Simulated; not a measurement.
**Ag3PO4: O-17 NMR of the central transition**

Cell: an entry of the Crystallography Open Database (COD) whose atoms were relaxed with PBE, the cell held.

Space group P-43n (No. 218); a = 5.9950 Å.

```csv
site,Wyckoff,site symmetry,x,y,z
Ag,6d,-4..,0.5000,0.2500,0.0000
P,2a,23.,0.0000,0.0000,0.0000
O,8e,.3.,0.3496,0.3496,0.3496
```

One atom of each set is listed.

Computed with an electronic-structure code: DFT, r2SCAN, plane waves and PAW, scalar-relativistic, 500 eV cutoff, Γ-centred 6×6×6 k-points, Fermi–Dirac smearing 0.05 eV.

O-17 has I = 5/2 and Q = -25.58 mb (Pyykkö 2018); at 16.4 T its Larmor frequency is ν₀ = 94.7 MHz. Only the quadrupole interaction is simulated: positions count from each site's isotropic chemical shift, and J coupling is left out, as are shift anisotropy and dipolar coupling, which fast spinning averages.

Simulated pattern of one O site (fast magic-angle spinning, Gaussian broadening 0.2 kHz):

offset (kHz), height and a bar:
```
   -4.407          0 
   -4.277          2 
   -4.147          5 #
   -4.018          5 ##
   -3.888          6 ##
   -3.758          6 ##
   -3.628          6 ##
   -3.499          6 ##
   -3.369          6 ##
   -3.239          6 ##
   -3.109          7 ##
   -2.979          7 ##
   -2.850         10 ###
   -2.720         42 ############
   -2.590         81 ########################
   -2.460         66 ####################
   -2.331         51 ###############
   -2.201         45 #############
   -2.071         42 #############
   -1.941         40 ############
   -1.811         40 ############
   -1.682         39 ############
   -1.552         40 ############
   -1.422         41 ############
   -1.292         43 #############
   -1.163         47 ##############
   -1.033         52 ################
   -0.903         62 ###################
   -0.773         87 ##########################
   -0.644        100 ##############################
   -0.514         37 ###########
   -0.384          3 #
```

Q: Which |C_Q| and η does the pattern imply?

A: The pattern spans 3.63 kHz before broadening and its centre of gravity is at -1.70 kHz, which fixes P_Q; the places of the horns and steps fix η. That gives P_Q = 5.17 MHz, |C_Q| = 5.17 MHz and η = 0.00. The sign of C_Q can't be read from the pattern.

An axis of threefold or higher order runs through O, so V_zz lies along it and η is zero.

The largest force is 0.6 eV/Å, so the atoms aren't at the calculated equilibrium and relaxing them would move these values.

Run time: the run behind this (16 atoms in its input) took 2.2 min (wall time) on one thread of Arm Neoverse V1. Command: `dft run input.yaml --threads 1 --pin off --max-ram 2560MiB --backend cpu --events-out ev --progress --plain --runs-dir out`. The host was shared, and the program was a development build.
